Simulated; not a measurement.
# Calculated with an electronic-structure code: LaSnRh, settings compared

Input:

```yaml
crystal:
  lattice:
    - [3.848623, 6.666009, 0.0]
    - [-3.848623, 6.666009, 0.0]
    - [0.0, 0.0, 3.847093]
  atoms:
    - { symbol: Sn, position: [0.73784, 0.26216, 0.5] }
    - { symbol: Sn, position: [0.26216, 0.0, 0.5] }
    - { symbol: Sn, position: [0.0, 0.73784, 0.5] }
    - { symbol: Rh, position: [0.0, 0.0, 0.0] }
    - { symbol: La, position: [0.40395, 0.59605, 0.0] }
    - { symbol: La, position: [0.59605, 0.0, 0.0] }
    - { symbol: La, position: [0.0, 0.40395, 0.0] }
    - { symbol: Rh, position: [0.3333, 0.3334, 0.5] }
    - { symbol: Rh, position: [0.6667, 0.6666, 0.5] }
  symmetry: { tolerance: 0.0003 }
kpoints:
  mp_grid: { grid: [3, 3, 5], shift: [0, 0, 0] }
magnetization:
  spin_polarized: false
scf:
  occupations: { method: fermi_dirac }
hamiltonian:
  pseudopotentials: { kind: paw }
  xc: r2scan
basis:
  ecutwfc: 500
output:
  forces: true
  stress: true
  eigenvalues: true
```

Run with:

```bash
dft run input.yaml --threads 1 --pin off --max-ram 2560MiB --backend cpu --events-out ev --progress --plain --runs-dir out
```

Origin of the cell: a known structure type with other elements, at an estimated volume, so it need not be a known compound.

The smearing width isn't typed, so it takes its default of 0.1 eV.

Output of this run (shortened):

```
Warning: the atoms were moved onto the symmetric positions of the space group found under crystal.symmetry.tolerance 3.0e-4 (fractional; no operation is sought that the atoms, as they stand i […]
Pseudopotentials: kind: paw
Pseudopotential: Sn, paw, valence charge 14, recommended cutoff 500 eV (meta_gga), Sn.paw
Pseudopotential: Rh, paw, valence charge 17, recommended cutoff 500 eV (meta_gga), Rh.paw
Pseudopotential: La, paw, valence charge 11, recommended cutoff 500 eV (meta_gga), La.paw
Functional definition: r2SCAN
  exchange = r2scan_x(k0 = k0, k1 = k1, a1 = a1)
  correlation = r2scan_c
Crystal: 9 atoms, lattice volume = 197.394 Å³
Basis set: ecut = 500 eV, 4965 PW (Γ), exchange–correlation on 240×240×120 points (64 copies of the dense FFT grid, shifted against one another)
Bands: 76, of which v1, the nominal top of the filled ones, is band 63 counted from 1 (62 counted from 0)
[… 12 lines left out …]
Initial density: superposition of atomic densities (neutral atoms: chi_scale 0, normalization atom), corrected by the library's trained network
Functional: x = r2scan, c = r2scan; τ floored in thin density (d = 2e-4 eV/Å³)
SCF iter   1: F=—  HF=-56163.568942 eV  Δρ=1.28e-2  dr2=6.43e-1  dr2_τ=7.16e-2  defer=1
SCF iter   2: F=—  HF=-56163.809746 eV  Δρ=6.43e-3  dr2=9.18e-2  dr2_τ=1.99e-2  defer=11
SCF iter   3: F=—  HF=-56163.805728 eV  Δρ=3.13e-3  dr2=4.11e-2  dr2_τ=4.76e-4  defer=11
SCF iter   4: F=—  HF=-56163.801101 eV  Δρ=1.01e-3  dr2=4.14e-3  dr2_τ=1.45e-4  defer=11
SCF iter   5: F=—  HF=-56163.801510 eV  Δρ=1.16e-3  dr2=4.44e-3  dr2_τ=3.37e-4  defer=9
SCF iter   6: F=—  HF=-56163.801122 eV  Δρ=3.32e-4  dr2=4.83e-4  dr2_τ=1.77e-5  defer=9
SCF iter   7: F=—  HF=-56163.801118 eV  Δρ=1.76e-4  dr2=1.27e-4  dr2_τ=4.87e-6  defer=8
SCF iter   8: F=—  HF=-56163.801103 eV  Δρ=5.71e-5  dr2=1.31e-5  dr2_τ=1.12e-7  defer=8
SCF iter   9: F=—  HF=-56163.800782 eV  Δρ=9.70e-6  dr2=2.41e-7  dr2_τ=2.78e-8  defer=8
SCF iter  10: F=-56163.800782 eV  HF=-56163.800782 eV  Δρ=1.77e-6  dr2=9.43e-9  dr2_τ=4.93e-10
SCF 1 converged in 10 iterations: F = -56163.800782 eV  dr2 = 9.43e-9
SCF converged after 10 iterations
Free energy (F): -56163.800782 eV
Harris-Foulkes:  -56163.800782 eV  (|F-HF|=1.40e-9)
Internal energy: -56163.663222 eV  (E = F + TS)
E sigma→0 (E₀):  -56163.732002 eV
Entropy (-TS):   -0.137559 eV (-15.284 meV/atom)
Fermi energy:    15.412426 eV
--- Per-component energies (eV) ---
  E_band       = -679.233115
  E_kinetic    = 2882.871115
  E_local      = -9737.022533  (includes V_loc(G=0)·N_el)
  E_nonlocal   = 1260.411784
  E_hartree    = 4339.160252
  E_xc         = -2178.737243
  E_vxc        = -1750.429762  (∫ρ·V_xc dr)
  E_paw        = -39615.526611  (= ΣΔE_a)
  E_vpaw       = -2123.244650  (= ΣTr[D̂ρ^β])
  E_aug_tail   = 0.002057  (compensation charges beyond the density's cutoff)
  E_vtau       = 109.855589  (kinetic-family band-sum trace: ∫τ·v_τ [+ j·A + Jᵃ·Aᵃ] dr)
  E_ewald      = -13116.123660
  E_core_change = 1.301618  (= ΣΔE_core)
  E_smearing   = -0.137559  (= −TS)
  Σ components = -56163.800782   (vs F -56163.800782, Δ=0.00e0)
--- Forces (eV/Å), atoms counted from 1 ---
  atom   1  Sn     0.503512    -0.000000    -0.000000
[… 3 lines left out …]
  atom   5  La     0.165470     0.000000     0.000000
  atom   6  La    -0.082735    -0.143301     0.000000
  atom   7  La    -0.082735     0.143301    -0.000000
  atom   8  Rh     0.000000     0.000000     0.000000
  atom   9  Rh    -0.000000    -0.000000    -0.000000
  max |Σ_I F_I| component: 1.62e-17 eV/Å
--- Stress (GPa, compression-positive) ---
        4.938336      -0.000000      -0.000000
       -0.000000       4.938336       0.000000
       -0.000000       0.000000       8.561531
  P = ⅓ Tr σ = 6.1461 GPa (61.461 kbar)
```

The same input was run again with these changes:

1. `kpoints.mp_grid.shift` [0, 0, 0] → [0.5, 0.5, 0.5]; `crystal.symmetry` { tolerance: 0.0003 } → { detect: false }; `scf.n_extra_bands` default → 32
2. `basis.ecutwfc` 500 → "200 eV"
3. `hamiltonian.xc` r2scan → pbe
4. `scf.algorithm` default → direct_min

| run | end | SCF iterations | P (GPa) | max force component (eV/Å) | moment (μB) | ΔE(σ→0) (meV/atom) |
| --- | --- | --- | --- | --- | --- | --- |
| base | converged | 10 | 6.15 | 0.504 | – | 0 |
| 1 | converged | 9 | 6.25 | 0.417 | – | 13.66 |
| 2 | converged | 11 | 6.38 | 0.576 | – | 5668.64 |
| 3 | converged | 8 | 7.12 | 0.417 | – | – |
| 4 | converged | 8 | 6.15 | 0.504 | – | 0.00 |

Energies are compared only where functional, datasets, charge and starting cell are the same.

Not properties of the system: run 2 (too coarse or loose: `basis.ecutwfc` = "200 eV").

Caveats of the base run: no moments, though an odd count or open d shells may carry them; no spin-orbit coupling, though heavy elements are present; the k mesh is coarse if the cell is a metal.

Run 2: the cutoff lies below the datasets' advice.

The base run took 18 s on 1 thread of Intel(R) Xeon(R) 6975P-C (Granite Rapids), with other jobs on the host, peak memory 0.98 GiB, from the program's own first density.
